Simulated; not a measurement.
# Equation of state of gallium, bcc

These are results of DFT, PBE, plane waves (420 eV) with PAW, scalar-relativistic, not measurements.

The cell is scaled uniformly from the relaxed one, with fractional coordinates and shape fixed. Energies are extrapolated to zero smearing, pressures are those at the given smearing. Magnetic state: spin not included.

```json
{"V (Å³/atom)": "16.882", "E − E₀ (meV/atom)": "54.2", "P (GPa)": "8.52"}
{"V (Å³/atom)": "17.649", "E − E₀ (meV/atom)": "22.1", "P (GPa)": "5.01"}
{"V (Å³/atom)": "18.417", "E − E₀ (meV/atom)": "5.1", "P (GPa)": "2.24"}
{"V (Å³/atom)": "19.184", "E − E₀ (meV/atom)": "0.0", "P (GPa)": "0.05"}
{"V (Å³/atom)": "19.952", "E − E₀ (meV/atom)": "4.2", "P (GPa)": "-1.66"}
{"V (Å³/atom)": "20.719", "E − E₀ (meV/atom)": "15.7", "P (GPa)": "-2.99"}
{"V (Å³/atom)": "21.486", "E − E₀ (meV/atom)": "32.9", "P (GPa)": "-4.03"}
```

**Question.** Fit a third-order Birch-Murnaghan equation.

**Answer.** V₀ = 19.19 Å³/atom, B₀ = 48 GPa, B₀′ = 5.1.

Time and hardware: 7 timed runs behind this (PBE equation of state) needed 7.3 to 9.4 s of wall time each (median 8.5 s), on one thread (processor not recorded). The program was a development build.
